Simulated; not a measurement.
ZrO₂ on the sites of the rutile structure (relaxed group P4_2/mnm) at its r2SCAN geometry, run at 2 levels of theory. Spin-unpolarised throughout. Whether this structure exists isn't addressed.

The r2SCAN input:
```yaml
crystal:
  lattice:
    - [4.8677747743, 0.0, 0.0]
    - [0.0, 4.8677747743, 0.0]
    - [0.0, 0.0, 3.2571948476]
  atoms:
    - { symbol: Zr, position: [0.5, 0.5, 0.5] }
    - { symbol: Zr, position: [0.0, 0.0, 0.0] }
    - { symbol: O, position: [0.1942328208, 0.8057671792, 0.5] }
    - { symbol: O, position: [0.8057671792, 0.1942328208, 0.5] }
    - { symbol: O, position: [0.3057671792, 0.3057671792, 0.0] }
    - { symbol: O, position: [0.6942328208, 0.6942328208, 0.0] }
kpoints:
  mp_grid: { grid: [6, 6, 8] }
  band_path:
    path:
      - [0.0, 0.0, 0.0]
      - [0.0, 0.5, 0.0]
      - [0.5, 0.5, 0.0]
      - [0.0, 0.0, 0.5]
      - [0.0, 0.5, 0.5]
      - [0.5, 0.5, 0.5]
    npoints: 1
hamiltonian:
  xc: r2scan
scf:
  occupations: { method: fixed }
  n_extra_bands: 5
output:
  forces: true
  stress: true
  eigenvalues: true
  write_density: true
  write_potential: true
  elf: true
  volumetric_format: npy
```

Main results, then, where recorded, the levels near the gap in eV from the Fermi energy (columns number the bands from 0), one row a point of the path (Γ, X, M, Z, R, A):
```
Crystal: 6 atoms, lattice volume = 77.180 Å³
Symmetry: 16 space group operations
Space group: P42/mnm (ITA 136)
```
```
Basis set: ecut = 500 eV, 1947 PW (Γ)
k-points: 50 of 288
SCF converged after 7 iterations
Free energy (F): -10676.084612 eV
Fermi energy:    8.679304 eV
--- Forces (eV/Å), atoms counted from 1 ---
  atom   1  Zr      0.00000      0.00000      0.00000
  atom   2  Zr      0.00000      0.00000      0.00000
  atom   3  O     -0.00048      0.00048      0.00000
  atom   4  O       0.00048    -0.00048      0.00000
  atom   5  O       0.00048      0.00048      0.00000
  atom   6  O     -0.00048    -0.00048      0.00000
--- Stress (GPa, compression-positive) ---
       -0.000447       0.000000       0.000000
        0.000000      -0.000447       0.000000
        0.000000       0.000000       0.000116
  P = ⅓ Tr σ = -0.0003 GPa (-0.003 kbar)
```
```tsv
band_21	band_22	band_23	band_24	band_25	band_26
-0.551	-0.551	0.000	4.128	4.322	4.938
-1.414	-0.653	-0.653	4.738	4.738	5.822
-1.099	-0.814	-0.814	4.184	4.184	5.282
-1.978	-0.856	-0.856	5.363	5.363	5.728
-1.620	-0.939	-0.939	4.137	4.137	5.922
-1.090	-0.493	-0.493	4.920	4.920	5.724
```

With r2SCAN the gap is 4.13 eV and direct, at Γ. The lowest empty level at R lies only 9 meV higher, so the place of the conduction bottom isn't settled.

Problem. Another run on the same cell gave
```
Basis set: ecut = 420 eV, 1511 PW (Γ)
k-points: 18 of 64
hybrid outer 1: dexx = +3.476e-2 eV, tail = 5.19e-5 eV
hybrid outer 2: dexx = +2.372e-6 eV, tail = 1.59e-8 eV, Δε = 2.30e-3 eV, ΔF = 3.97e-3 eV/Å
hybrid SCF converged: 2 outer / 12 inner (+3 warm-up)
Free energy (F): -10652.057699 eV
Fermi energy:    7.983244 eV
--- Forces (eV/Å), atoms counted from 1 ---
  atom   1  Zr      0.00000      0.00000      0.00000
  atom   2  Zr      0.00000      0.00000      0.00000
  atom   3  O     -0.06087      0.06087      0.00000
  atom   4  O       0.06087    -0.06087      0.00000
  atom   5  O       0.06087      0.06087      0.00000
  atom   6  O     -0.06087    -0.06087      0.00000
--- Stress (GPa, compression-positive) ---
       -1.784571       0.000000       0.000000
        0.000000      -1.784571       0.000000
        0.000000       0.000000      -2.545769
  P = ⅓ Tr σ = -2.0383 GPa (-20.383 kbar)
```
```tsv
band_21	band_22	band_23	band_24	band_25	band_26
-0.564	-0.564	0.000	5.228	5.388	6.109
-1.485	-0.692	-0.692	5.851	5.851	7.015
-1.165	-0.854	-0.854	5.277	5.277	6.437
-2.080	-0.926	-0.926	6.533	6.533	6.937
-1.723	-0.985	-0.985	5.209	5.209	7.162
-1.139	-0.525	-0.525	6.063	6.063	6.879
```
Which level of theory gave it?

Solution. It is HSE06, judged by the exchange loop and the size of the gap (a near hybrid could fit too), on 4×4×4; the blocks that differ from the first input, but for the band path:
```yaml
kpoints:
  mp_grid: { grid: [4, 4, 4] }
hamiltonian:
  xc: hse06
```
The HSE06 gap is indirect, 5.21 eV (Γ to R), below the direct gap of 5.23 eV at Γ. Least and direct gap differ so little that the kind isn't settled. The lowest empty level at Γ lies only 19 meV higher, so the place of the conduction bottom isn't settled. With the atoms held, the mean pressure is -2.0 GPa (compression positive). (The program warns that its thresholds are loose for a hybrid's stress.)

Small level splittings and stresses of the hybrids carry the error of their coarser meshes.

Totals of different functionals can't be compared.

Spin-orbit coupling is left out.

Time and hardware: 5 timed runs behind this (inputs of 6 atoms) took 3.8 to 32 s of wall time each (median 11 s), on 2 threads of AMD EPYC 7R13 (Zen 3), plus one NVIDIA H100 GPU for one of the runs. For example: r2SCAN single point, 6.6 s on 2 threads; HSE06 single point, 29 s on one NVIDIA H100 GPU, with 2 threads; r2SCAN relaxation, 32 s on 2 threads. Launch command of the longest: `dft run input.yaml --threads 2 --pin off --max-ram 29491MiB --backend cpu --events-out ev --progress --plain --runs-dir out`. This isn't a like-for-like benchmark. The hosts were shared, so the times are rough. The program was a development build.
